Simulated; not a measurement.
Calculated with an electronic-structure code: Rb₂HgO₂, settings compared

Launch command:

```bash
dft run input.yaml --threads 1 --pin off --max-ram 2560MiB --backend cpu --events-out ev --progress --plain --runs-dir out
```

The input file (plane waves):

```yaml
crystal:
  lattice:
    - [0.0, 4.120862, 0.0]
    - [4.120862, 0.0, 0.0]
    - [2.060431, 2.060431, -7.345015]
  atoms:
    - { symbol: Hg, position: [0.0, 0.0, 0.0] }
    - { symbol: O, position: [0.1399, 0.1399, 0.7202] }
    - { symbol: O, position: [0.8601, 0.8601, 0.2798] }
    - { symbol: Rb, position: [0.3302, 0.3302, 0.3396] }
    - { symbol: Rb, position: [0.6698, 0.6698, 0.6604] }
  symmetry: { tolerance: 0.0003 }
kpoints:
  mp_grid: { grid: [5, 5, 5], shift: [0, 0, 0] }
magnetization:
  spin_polarized: false
scf:
  occupations: { method: gaussian, width: 0.0683 }
hamiltonian:
  pseudopotentials: { kind: paw }
  xc: r2scan
basis:
  ecutwfc: 500
output:
  forces: true
  stress: true
  eigenvalues: true
  write_density: true
  write_potential: true
  elf: true
  volumetric_format: npy
```

Origin of the cell: a known structure type with other elements, at an estimated volume, so it need not be a known compound.

Output of this run (shortened):

```
Pseudopotentials: kind: paw
Pseudopotential: Hg, paw, valence charge 20, recommended cutoff 500 eV (meta_gga), Hg.paw
Pseudopotential: O, paw, valence charge 6, recommended cutoff 500 eV (meta_gga), O.paw
Pseudopotential: Rb, paw, valence charge 9, recommended cutoff 500 eV (meta_gga), Rb.paw
Functional definition: r2SCAN
  exchange = r2scan_x(k0 = k0, k1 = k1, a1 = a1)
  correlation = r2scan_c
Crystal: 5 atoms, lattice volume = 124.729 Å³
Basis set: ecut = 500 eV, 3179 PW (Γ), exchange–correlation on 128×128×240 points (64 copies of the dense FFT grid, shifted against one another)
Bands: 30, of which v1, the nominal top of the filled ones, is band 25 counted from 1 (24 counted from 0)
Symmetry: 16 space group operations
[… 11 lines left out …]
Initial density: superposition of atomic densities (neutral atoms: chi_scale 0, normalization atom), corrected by the library's trained network
Functional: x = r2scan, c = r2scan; τ floored in thin density (d = 2e-4 eV/Å³)
SCF iter   1: F=—  HF=-21521.353426 eV  Δρ=6.33e-3  dr2=5.47e-2  dr2_τ=1.03e-1
SCF iter   2: F=—  HF=-21521.419319 eV  Δρ=3.57e-3  dr2=6.66e-3  dr2_τ=2.09e-3  defer=18
SCF iter   3: F=—  HF=-21521.418958 eV  Δρ=1.42e-3  dr2=2.41e-3  dr2_τ=2.57e-4  defer=18
SCF iter   4: F=—  HF=-21521.418638 eV  Δρ=4.11e-4  dr2=1.53e-4  dr2_τ=3.29e-5  defer=18
SCF iter   5: F=—  HF=-21521.418657 eV  Δρ=1.12e-4  dr2=1.80e-5  dr2_τ=1.32e-6  defer=18
SCF iter   6: F=—  HF=-21521.418688 eV  Δρ=2.60e-5  dr2=1.13e-6  dr2_τ=1.08e-7  defer=18
SCF iter   7: F=—  HF=-21521.418688 eV  Δρ=7.82e-6  dr2=1.10e-7  dr2_τ=1.34e-8  defer=18
SCF iter   8: F=-21521.418688 eV  HF=-21521.418688 eV  Δρ=1.51e-6  dr2=3.43e-9  dr2_τ=2.50e-10
SCF 1 converged in 8 iterations: F = -21521.418688 eV  dr2 = 3.43e-9
SCF converged after 8 iterations
Free energy (F): -21521.418688 eV
Harris-Foulkes:  -21521.418688 eV  (|F-HF|=4.08e-9)
Internal energy: -21521.418688 eV  (E = F + TS)
E sigma→0 (E₀):  -21521.418688 eV
Fermi energy:    6.218863 eV
--- Per-component energies (eV) ---
  E_band       = -731.461760
  E_kinetic    = 1337.701176
  E_local      = -5591.510081  (includes V_loc(G=0)·N_el)
  E_nonlocal   = 512.531797
  E_hartree    = 2184.491140
  E_xc         = -604.697371
  E_vxc        = -804.627237  (∫ρ·V_xc dr)
  E_paw        = -15558.235970  (= ΣΔE_a)
  E_vpaw       = -605.586596  (= ΣTr[D̂ρ^β])
  E_aug_tail   = 0.002327  (compensation charges beyond the density's cutoff)
  E_vtau       = 51.044215  (kinetic-family band-sum trace: ∫τ·v_τ [+ j·A + Jᵃ·Aᵃ] dr)
  E_ewald      = -3801.195043
  E_core_change = -0.506664  (= ΣΔE_core)
  E_smearing   = -0.000000  (= −TS)
  Σ components = -21521.418688   (vs F -21521.418688, Δ=0.00e0)
--- Forces (eV/Å), atoms counted from 1 ---
  atom   1  Hg     0.000000     0.000000     0.000000
  atom   2  O      0.000000    -0.000000    -1.344670
  atom   3  O      0.000000    -0.000000     1.344670
  atom   4  Rb     0.000000     0.000000     0.058914
  atom   5  Rb     0.000000     0.000000    -0.058914
  max |Σ_I F_I| component: 0.0 eV/Å
--- Stress (GPa, compression-positive) ---
       -0.151888       0.000000       0.000000
        0.000000      -0.151888       0.000000
        0.000000       0.000000      -7.727282
  P = ⅓ Tr σ = -2.6770 GPa (-26.770 kbar)
```

The same input was run again with these changes:

1. `kpoints.mp_grid.shift` [0, 0, 0] → [0.5, 0.5, 0.5]
2. `scf.algorithm` default → direct_min
3. `basis.ecutrho_ratio` default → 9; `scf.occupations.method` gaussian → methfessel_paxton; `scf.occupations.width` 0.0683 → 0.1
4. `scf.occupations` { method: gaussian, width: 0.0683 } → default; `scf.max_iter` default → 80

| run | end | SCF iterations | P (GPa) | max force component (eV/Å) | moment (μB) | ΔE(σ→0) (meV/atom) |
| --- | --- | --- | --- | --- | --- | --- |
| base | converged | 8 | -2.68 | 1.345 | – | 0 |
| 1 | converged | 8 | -2.68 | 1.345 | – | 0.00 |
| 2 | converged | 8 | -2.68 | 1.345 | – | 0.00 |
| 3 | converged | 8 | -2.68 | 1.345 | – | 0.00 |
| 4 | input refused | 0 | – | – | – | – |

Energies are compared only where functional, datasets, charge and starting cell are the same.

Caveats of the base run: no spin-orbit coupling, though heavy elements are present.

Run 1: the k mesh keeps only part of the crystal's symmetry.

The base run took 31 s on 1 thread of Arm Neoverse N1, on a shared host, peak memory 0.71 GiB, from the program's own first density.
